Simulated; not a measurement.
**ScTe (antiNiAs): zero-pressure volume and bulk modulus with BLYP + D3(BJ)**

An exercise on one series of results from a longer session: the logs are not shown, and one member is left open.

Method: DFT BLYP + D3(BJ), scalar-relativistic, plane waves, PAW.

3 further runs of the same task are left out: 3 set aside as unsound or not needed. Runs told in other sessions of the task aren't counted.

## The starting structure

It takes space group P6_3/mmc (No. 194, hexagonal). Conventional cell: a = 3.933 Å, b = 3.933 Å, c = 7.397 Å, α = 90.00°, β = 90.00°, γ = 120.00°. Sc (site symmetry -6m2) is surrounded by 6 Te at 2.93 Å. Te (site symmetry -3m) is surrounded by 6 Sc at 2.93 Å.

Structure file:

```
Sc Te
1.0
     3.93332    0.00000    0.00000
    -1.96666    3.40636    0.00000
     0.00000    0.00000    7.39664
Sc Te
2 2
Direct
  0.33333 0.66667 0.25000
  0.66667 0.33333 0.75000
  0.00000 0.00000 0.00000
  0.00000 0.00000 0.50000
```

An earlier run on this cell at PBE gave 2.73 GPa at 24.776 Å³/atom (6×6×4 mesh), metallic.

The first run:

The input, input.yaml:

```yaml
crystal:
  lattice:
    - [3.933322455, 1.0e-10, 0.0]
    - [-1.9666612276, 3.4063571673, 0.0]
    - [0.0, 0.0, 7.3966392448]
  atoms:
    - { symbol: Sc, position: [0.3333333333, 0.6666666667, 0.25] }
    - { symbol: Sc, position: [0.6666666667, 0.3333333333, 0.75] }
    - { symbol: Te, position: [0.0, 0.0, 0.0] }
    - { symbol: Te, position: [0.0, 0.0, 0.5] }
basis:
  ecutwfc: 420
  ecutrho_ratio: 4
kpoints:
  mp_grid: { grid: [6, 6, 4] }
hamiltonian:
  xc: blyp
  dispersion: d3bj
scf:
  occupations: { method: gaussian, width: 0.05 }
output:
  forces: true
  stress: true
  eigenvalues: true
relax:
  f_tol: 0.02
  max_steps: 40
  cell: { stress_tol: 0.2, fix: [volume] }
```

Launch:

```
dft run input.yaml --threads 4 --pin off --max-ram 8192MiB --backend cpu --events-out ev --progress --plain --runs-dir out
```

Steps of the session up to this table: At the given cell; Stepping to 24.611 Å³/atom; Stepping to 24.393 Å³/atom; Volume × 0.98 of the new zero; Volume × 1.02 of the new zero; Volume × 0.96 of the new zero; Volume × 1.04 of the new zero.

One table of the session follows, with a row left open; its other results are not shown here.

It belongs to the step «Energy and pressure against volume». 

| volume (Å³/atom) | energy (meV/atom) | pressure (GPa) |
| --- | --- | --- |
| 23.418 | 9.26 | 3.12 |
| 23.906 | 2.30 | 1.51 |
| 24.393 | 0.00 | 0.03 |
| 24.881 | ? | ? |
| 25.369 | 7.68 | -2.46 |

Estimate the missing values for volume (Å³/atom) = 24.881.

Worked estimate for «energy (meV/atom)». A straight line through the neighbours (24.393, 0.00) and (25.369, 7.68) gives 0.00 + (7.68 − 0.00) × (24.881 − 24.393) / (25.369 − 24.393) = 3.84; a parabola fitted to 3 rows on both sides gives 1.79.

As computed: energy (meV/atom): 1.93; pressure (GPa): -1.28. In «energy (meV/atom)» the line misses by +1.91 and the parabola by -0.14.

Cost: 8 of the runs behind this (inputs of 4 atoms) took 2.9 to 14 s of wall time each (median 4.2 s), on 4 threads of Arm Neoverse V1. Of these: PBE fixed-volume relaxation, 14 s. The hosts were shared, and the program was a development build.
